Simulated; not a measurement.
Method: DFT PBE, scalar-relativistic, plane waves, PAW. Settings: cutoff 420 eV, Γ-centred meshes spaced at most about 0.3 Å⁻¹, and about 0.25 Å⁻¹ or finer for metals (2π included), Gaussian smearing. Spin is collinear in cells that carry moments; the others ran without spin or lost their moments.

These are static total energies at zero pressure.

Problem. Order these relaxed structures of Ge3PdRu by energy, lowest first, with the energy over the lowest of them.
A.
(no moments)
Space group P6/mmm (No. 191). a = 5.180 Å, b = 5.180 Å, c = 5.117 Å, α = 90.00°, β = 90.00°, γ = 120.00°
```csv
atom,site,symmetry,x,y,z
Ge,3f,mmm,0.5000,0.0000,0.0000
Ru,1a,6/mmm,0.0000,0.0000,0.0000
Pd,1b,6/mmm,0.0000,0.0000,0.5000
```

B.
(parallel moments up to 2.0 μB)
Space group Pm-3m (No. 221). a = 4.773 Å, b = 4.773 Å, c = 4.773 Å, α = 90.00°, β = 90.00°, γ = 90.00°
```csv
atom,site,symmetry,x,y,z
Ge,3d,4/mm.m,0.0000,0.0000,0.5000
Pd,1a,m-3m,0.0000,0.0000,0.0000
Ru,1b,m-3m,0.5000,0.5000,0.5000
```

C.
(no moments)
Space group Pm-3m (No. 221). a = 4.731 Å, b = 4.731 Å, c = 4.731 Å, α = 90.00°, β = 90.00°, γ = 90.00°
```tsv
atom	site	symmetry	x	y	z
Ge	3c	4/mm.m	0.5000	0.5000	0.0000
Ru	1b	m-3m	0.5000	0.5000	0.5000
Pd	1a	m-3m	0.0000	0.0000	0.0000
```

Solution. C (0 meV/atom), A (385 meV/atom), B (619 meV/atom). Forms: C antiperovskite type, Pm-3m; A P6/mmm; B antiperovskite type, Pm-3m. Counting Ge atoms around Pd and Ru (those within 1.25 times the shortest such distance or 1.15 times the sum of covalent radii; the shortest distance is added where it exceeds 1.18 times the sum of covalent radii): C has Ru 6, Pd 12 from 3.3 Å; A has Ru 6, Pd 12 from 3.6 Å; B has Pd 6, Ru 12 from 3.4 Å. A holds Ge–Ge nets (shortest 2.59 Å) (bonds between like non-metal atoms; other contacts aren't counted). All come from invented guesses. The lowest form computed isn't among them: it has space group P4/mmm (No. 123), 23.5 Å³/atom and lies 91 meV/atom below the best shown. Even the lowest of the cells shown lies +0.34 eV/atom against the elements.

Another magnetic order may lie lower. Cells relaxed within their symmetry can be saddle points. Some candidate types were left out of the draw beforehand, so a known form may be missing.
